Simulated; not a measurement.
The calculation used DFT PBE, scalar-relativistic, plane waves, PAW, and for the lanthanide a 4f-in-core norm-conserving potential. All cells share a 660 eV cutoff and Γ-centred k meshes spaced at most about 0.3 Å⁻¹ (about 0.25 or finer for metals, 2π included). No spin polarisation in the final relaxations.

Temperature and zero-point effects are left out.

Compare these two cells of Nd2H3, each relaxed at this level.

1.

```
CELL_PARAMETERS angstrom
2.50622 1.44696 3.74725
-2.50622 1.44696 3.74725
0.00000 -2.89393 3.74725
ATOMIC_POSITIONS crystal
Nd 0.50000 0.50000 0.50000
Nd 0.00000 0.00000 0.00000
H 0.00000 0.00000 0.50000
H 0.50000 0.00000 0.00000
H 0.00000 0.50000 0.00000
```

2.

```
CELL_PARAMETERS angstrom
4.95808 0.00000 0.00000
-2.47904 4.29382 0.00000
0.00000 0.00000 3.97773
ATOMIC_POSITIONS crystal
Nd 0.33333 0.66667 0.50000
Nd 0.66667 0.33333 0.00000
H 0.82083 0.17917 0.50000
H 0.82083 0.64166 0.50000
H 0.35834 0.17917 0.50000
```

Task: Which form is favoured at zero pressure, and by what margin per atom?

Result: Cell 2 is lower, by 87 meV/atom. Cell 1 has space group R-3m (No. 166), 16.3 Å³/atom and no gap on its mesh; cell 2 has space group P-6m2 (No. 187), 16.9 Å³/atom and no gap. Counting H atoms around Nd (those within 1.25 times the shortest such distance or 1.15 times the sum of covalent radii, 1.27 where that leaves under three), cell 1 and cell 2 both have Nd 6. The lower one is the more open, so pressure narrows the difference. Both come from invented guesses. A third cell relaxed alike, in P-4m2, lies 185 meV/atom below the lower of the two.

With hydrogen, zero-point motion can shift such differences by 10 meV/atom or more. With atoms moved at random, P-6m2 came back. Other cells relaxed within their symmetry can be saddle points.

The lanthanide is trivalent by construction, without f bands, f moments or other valences.

Cost: 3 of the runs behind this (PBE cell relaxation; inputs of 5 atoms) needed 1.9 to 2.7 min of wall time each, on one thread of Arm Neoverse V1. Launch command: `dft run input.yaml --threads 1 --pin off --max-ram 2560MiB --backend cpu --events-out ev --progress --plain --runs-dir out`. The hosts were shared, and the program was a development build.
